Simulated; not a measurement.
# EuCd in the CsCl-type structure

The computed numbers are results of PBE+U (U_eff = 6 eV on Eu 4f), scalar-relativistic (collinear spin) in a plane-wave PAW code at 420 eV, Γ-centred 8×8×4 mesh, 0.05 eV Gaussian smearing. The datasets are the program's generated set soft_2.

```
CELL_PARAMETERS angstrom
3.98595 0.00000 0.00000
0.00000 3.98595 3.98595
0.00000 0.00000 7.97189
ATOMIC_POSITIONS crystal
Eu 0.00000 0.00000 0.00000
Cd 0.50000 0.50000 0.00000
Eu 0.00000 0.00000 0.50000
Cd 0.50000 0.50000 0.50000
```

The structure was built from a prototype; whether the compound forms in it isn't claimed.

Magnetic state: antiferromagnetic, site spin moments Eu 7.03, -7.03 μB.

Cell and atoms are those of this level's equilibrium.

The cell has space group Pm-3m (read at 0.01 Å). In it the stress is 0.02, 0.00, 0.00, 0.00, 0.00, 0.00 GPa and the largest force component 0.000 eV/Å. Each change below starts from this cell, without further relaxation. Stress is in GPa, positive in compression, in the order xx, yy, zz, yz, xz, xy; energies are counted from the cell above and are free energies with the smearing's entropy, which match forces and stress in a metal.

Question: What stress follows from an engineering strain of 3 % in xx, atoms carried along?

Answer: -0.82, -0.74, -0.74, 0.00, 0.00, 0.00 GPa; the energy changes by 9.1 meV per cell.
The change of the stress over the strain gives a clamped-atom stiffness of about 28 GPa for this component, a secant value that lies under the elastic constant in tension and over it in compression, by several per cent for each per cent of strain.
In a harmonic crystal the energy would rise by V(½Cε² − σ₀ε), with σ₀ the stress of the unstrained cell, = 9.5 meV, close to the run's value; the rest is anharmonic or numerical.

These numbers lack spin–orbit coupling. The run wasn't fully tested for a lower electronic state. Site moments are of spin, integrated over atomic spheres.

Timing: of two timed runs behind this (inputs of 4 atoms), the shorter took 19 s of wall time and the longer 1.7 min, on 2 threads of Arm Neoverse V2. Of these: PBE+U single point, 19 s. Launch command: `dft run input.yaml --threads 2 --pin off --max-ram 2662MiB --backend cpu --events-out ev --progress --plain --runs-dir out`. The hosts were shared, so the times are rough. The program was a development build.
